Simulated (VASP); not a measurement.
# BeSe (zincblende): a GW calculation on PBE orbitals in VASP

INCAR, step 1 (ground state)

```
ISMEAR = 0
ENCUT = 550
PREC = Accurate
EDIFF = 1E-7
NELM = 120
GGA = PE
LCHARG = .FALSE.
SIGMA = 0.01
LWAVE = .TRUE.
LREAL = .FALSE.
LASPH = .TRUE.
```

INCAR, step 2 (empty bands)

```
SIGMA = 0.01
NBANDS = 259
PREC = Accurate
LWAVE = .TRUE.
LASPH = .TRUE.
NELM = 1
ISMEAR = 0
ALGO = Exact
ENCUT = 550
LREAL = .FALSE.
LOPTICS = .TRUE.
ISTART = 1
LCHARG = .FALSE.
EDIFF = 1E-7
GGA = PE
```

INCAR, step 3 (GW)

```
NBANDSGW = 13
SIGMA = 0.01
LCHARG = .FALSE.
PREC = Accurate
NBANDS = 259
PRECFOCK = Fast
ENCUT = 550
ENCUTGW = 220
LREAL = .FALSE.
LASPH = .TRUE.
ALGO = EVGW0
LWAVE = .FALSE.
ISMEAR = 0
ENCUTGWSOFT = 220
NELM = 120
NOMEGA = 64
GGA = PE
NELMGW = 1
EDIFF = 1E-7
ISTART = 1
```

KPOINTS

```
KPOINTS created by Atomic Simulation Environment
0
Gamma
6 6 6
0 0 0
```

POSCAR

```
Be Se
 1.0000000000000000
    -0.0000000000000000    2.5810353740689878    2.5810353740689878
     2.5810353740689878    0.0000000000000000    2.5810353740689878
     2.5810353740689878    2.5810353740689878    0.0000000000000000
 Be  Se
   1   1
Cartesian
  0.0000000000000000  0.0000000000000000  0.0000000000000000
  1.2905176870344939  1.2905176870344939  1.2905176870344939
```

VASP ran with the GW set of PAW datasets (10 valence electrons in the cell).

Command

```
mpirun -np 1 vasp_std
```

From OUTCAR

```
k-points           NKPTS =     16   k-points in BZ     NKDIM =    216   number of bands    NBANDS=    259

   NELECT =      10.0000    total number of electrons

   dimension x,y,z NGX =    28 NGY =   28 NGZ =   28
   dimension x,y,z NGXF=    56 NGYF=   56 NGZF=   56

  energy-cutoff  :      550.00
  volume of cell :       34.39
      direct lattice vectors                 reciprocal lattice vectors
     0.000000000  2.581035374  2.581035374    -0.193720708  0.193720708  0.193720708
     2.581035374  0.000000000  2.581035374     0.193720708 -0.193720708  0.193720708
     2.581035374  2.581035374  0.000000000     0.193720708  0.193720708 -0.193720708

 k-points in reciprocal lattice and weights: KPOINTS created by Atomic Simulation Env
   0.00000000  0.00000000  0.00000000       0.005
   0.16666667  0.00000000  0.00000000       0.037
   0.33333333  0.00000000  0.00000000       0.037
   0.50000000  0.00000000  0.00000000       0.019
   0.16666667  0.16666667  0.00000000       0.028
   0.33333333  0.16666667  0.00000000       0.111
   0.50000000  0.16666667  0.00000000       0.111
  -0.33333333  0.16666667  0.00000000       0.111
   ...

 QP shifts <psi_nk| G(iteration)W_0 |psi_nk>: iteration 1
 for sc-GW calculations column KS-energies equals QP-energies in previous step
 and V_xc(KS)=  KS-energies - (<T + V_ion + V_H > + <T+V_H+V_ion>^1  + <V_x>^1)

 k-point   1 :       0.0000    0.0000    0.0000
  band No.  KS-energies  QP-energies   sigma(KS)   V_xc(KS)     V^pw_x(r,r')   Z            occupation Imag(sigma)

      1     -96.7193    -106.3988     -49.0166     -35.3129     -57.3686       0.7063       2.0000       0.7881
      2     -10.6030     -12.0750     -14.3063     -12.3188     -20.1990       0.7407       2.0000       1.8372
      3       3.1189       1.9978     -13.9690     -12.5594     -14.9429       0.7954       2.0000       0.2289
      4       3.1189       1.9978     -13.9690     -12.5594     -14.9429       0.7954       2.0000       0.2289
      5       3.1189       1.9978     -13.9690     -12.5594     -14.9429       0.7954       2.0000       0.2289
      6       7.4165       7.8989      -9.7962     -10.3969      -5.5937       0.8030       0.0000      -0.3261
      7       8.1197       8.6178      -9.5447     -10.1714      -5.2849       0.7948       0.0000      -0.3431
      8       8.1197       8.6178      -9.5447     -10.1714      -5.2849       0.7948       0.0000      -0.3431
      9       8.1197       8.6178      -9.5447     -10.1714      -5.2849       0.7948       0.0000      -0.3431
     10      15.1406      15.3656      -8.8084      -9.0954      -3.1794       0.7841       0.0000      -0.7592
     11      15.6076      16.1005      -9.3784      -9.9956      -4.2683       0.7986       0.0000      -0.6166
     12      15.6076      16.1005      -9.3784      -9.9956      -4.2683       0.7986       0.0000      -0.6166
     13      17.6413      17.9214      -7.8225      -8.1681      -2.2283       0.8107       0.0000      -0.9483

 k-point   2 :       0.1667    0.0000    0.0000
  band No.  KS-energies  QP-energies   sigma(KS)   V_xc(KS)     V^pw_x(r,r')   Z            occupation Imag(sigma)

      1     -96.7282    -106.3811     -49.0202     -35.3206     -57.3758       0.7046       2.0000       0.7891
      2     -10.3417     -11.7890     -14.3549     -12.4039     -20.1647       0.7418       2.0000       1.7866
      3       1.1280      -0.0609     -13.2370     -11.7219     -14.7094       0.7848       2.0000       0.3067
      4       2.7797       1.6519     -13.8036     -12.3831     -14.8507       0.7940       2.0000       0.2387
      5       2.7797       1.6519     -13.8036     -12.3831     -14.8507       0.7940       2.0000       0.2387
      6       7.6371       8.0946      -9.6278     -10.2003      -5.4507       0.7993       0.0000      -0.3276
      7       8.6674       9.1758      -9.6777     -10.3197      -5.2796       0.7918       0.0000      -0.3658
      8       8.6674       9.1758      -9.6777     -10.3197      -5.2796       0.7918       0.0000      -0.3658
      9       9.9365      10.4473     -10.4143     -11.0623      -5.7678       0.7882       0.0000      -0.4183
     10      14.4247      14.8281      -8.7893      -9.2929      -3.8314       0.8009       0.0000      -0.5753
     11      14.4247      14.8281      -8.7893      -9.2929      -3.8314       0.8009       0.0000      -0.5753
     12      15.3054      15.5682      -8.1776      -8.5109      -2.6328       0.7885       0.0000      -0.7528
     13      17.4026      17.6891      -8.2943      -8.6532      -2.6580       0.7982       0.0000      -0.9007

 k-point   3 :       0.3333    0.0000    0.0000
  band No.  KS-energies  QP-energies   sigma(KS)   V_xc(KS)     V^pw_x(r,r')   Z            occupation Imag(sigma)

      1     -96.7339    -106.2762     -49.0210     -35.3258     -57.3789       0.6968       2.0000       0.7897
      2      -9.7039     -11.0872     -14.5256     -12.6652     -20.1234       0.7436       2.0000       1.6637
      3      -1.4131      -2.7715     -12.8140     -11.0435     -15.2567       0.7673       2.0000       0.4955
      4       2.2641       1.1103     -13.6716     -12.2103     -14.8803       0.7896       2.0000       0.2601
      5       2.2641       1.1103     -13.6716     -12.2103     -14.8803       0.7896       2.0000       0.2601
      6       7.5004       7.9245      -9.7988     -10.3291      -5.6663       0.7997       0.0000      -0.3226
      7       9.1290       9.6227      -9.4813     -10.1032      -5.0160       0.7939       0.0000      -0.3813
      8       9.1290       9.6227      -9.4813     -10.1032      -5.0160       0.7939       0.0000      -0.3813
      9      12.5132      12.9721      -9.4774     -10.0635      -4.2226       0.7829       0.0000      -0.5906
     10      15.0431      15.4811      -9.0366      -9.5854      -3.8242       0.7982       0.0000      -0.6581
     11      15.0431      15.4811      -9.0366      -9.5854      -3.8242       0.7982       0.0000      -0.6581
     12      15.1940      15.5110      -8.5907      -8.9911      -3.1161       0.7919       0.0000      -0.7331
     13      18.5882      19.1207      -9.0465      -9.7226      -2.9324       0.7875       0.0000      -1.0350

 k-point   4 :       0.5000    0.0000    0.0000
  band No.  KS-energies  QP-energies   sigma(KS)   V_xc(KS)     V^pw_x(r,r')   Z            occupation Imag(sigma)

      1     -96.7337    -106.3176     -49.0170     -35.3258     -57.3748       0.7000       2.0000       0.7897
      2      -9.2927     -10.6255     -14.6898     -12.8935     -20.1443       0.7420       2.0000       1.5814
      3      -2.5118      -3.9472     -12.5884     -10.7021     -15.4721       0.7609       2.0000       0.6069
      4       2.0556       0.8862     -13.6463     -12.1639     -14.9284       0.7888       2.0000       0.2696
      5       2.0556       0.8862     -13.6463     -12.1639     -14.9284       0.7888       2.0000       0.2696
      6       7.4306       7.8419      -9.8787     -10.3922      -5.7657       0.8010       0.0000      -0.3203
      7       9.0789       9.5484      -9.2926      -9.8820      -4.8879       0.7967       0.0000      -0.3734
      8       9.0789       9.5484      -9.2926      -9.8820      -4.8879       0.7967       0.0000      -0.3734
      9      13.0952      13.3831      -8.1610      -8.5260      -2.9104       0.7888       0.0000      -0.6267
     10      16.5607      17.0157      -9.1809      -9.7589      -3.4218       0.7872       0.0000      -0.8293
     11      17.3430      17.8984      -9.4458     -10.1469      -3.6549       0.7923       0.0000      -0.8757
     12      17.3430      17.8984      -9.4458     -10.1469      -3.6549       0.7923       0.0000      -0.8757
     13      17.7978      18.4470     -10.1976     -11.0296      -3.8932       0.7804       0.0000      -1.0582

 ...
```

The PBE gap on the mesh is 2.64 eV and the G₀W₀ gap on the mesh is 4.00 eV.

These GW values are short of the basis and mesh limit.

The run (its last step) took about 15 min on one core of a shared host (Intel Xeon Platinum 8488C) and held 1.4 GiB at most.
